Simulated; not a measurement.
# BaSnO3: the cost of one run

Method: DFT PBE, scalar-relativistic, plane waves, PAW.

## (1) The structure to begin with

It takes space group Pm-3m (No. 221, cubic). The conventional cell has a = 4.176 Å, b = 4.176 Å, c = 4.176 Å, α = 90.00°, β = 90.00°, γ = 90.00°. Ba (site symmetry m-3m) has 12 O at 2.95 Å as nearest neighbours. Sn (site symmetry m-3m) has 6 O at 2.09 Å as nearest neighbours. O (site symmetry 4/mmm) is surrounded by 2 Sn at 2.09 Å and 4 Ba at 2.95 Å.

Coordinates:

```
CELL_PARAMETERS angstrom
4.17582 0.00000 0.00000
0.00000 4.17582 0.00000
0.00000 0.00000 4.17582
ATOMIC_POSITIONS crystal
Ba 0.50000 0.50000 0.50000
Sn 0.00000 0.00000 0.00000
O 0.50000 0.00000 0.00000
O 0.00000 0.50000 0.00000
O 0.00000 0.00000 0.50000
```

It is the result of an earlier relaxation at this level (volume 14.56 Å³/atom; gap on the mesh: 0.48 eV).

## (2) Relaxing at -1 GPa

Contents of input.yaml:

```yaml
crystal:
  lattice:
    - [4.1897152168, 0.0, 0.0]
    - [0.0, 4.1897152168, 0.0]
    - [0.0, 0.0, 4.1897152168]
  atoms:
    - { symbol: Ba, position: [0.5, 0.5, 0.5] }
    - { symbol: Sn, position: [0.0, 0.0, 0.0] }
    - { symbol: O, position: [0.5, 0.0, 0.0] }
    - { symbol: O, position: [0.0, 0.5, 0.0] }
    - { symbol: O, position: [0.0, 0.0, 0.5] }
basis:
  ecutwfc: 420
kpoints:
  mp_grid: { grid: [8, 8, 8] }
hamiltonian:
  xc: pbe
scf:
  occupations: { method: gaussian, width: 0.02 }
output:
  forces: true
  stress: true
  eigenvalues: true
relax:
  adjacent_minimum: "off"
  f_tol: 0.008
  max_steps: 50
  cell: { stress_tol: 0.08, p_target: -1.0 }
```

On the command line:

```sh
$ dft run input.yaml --threads 1 --pin off --max-ram 2560MiB --backend cpu --events-out ev --progress --plain --runs-dir out
```

Q: Estimate wall time and peak memory on 1 thread of Arm Neoverse V1, shared host.

About 15 s, with a peak of 0.38 GiB.
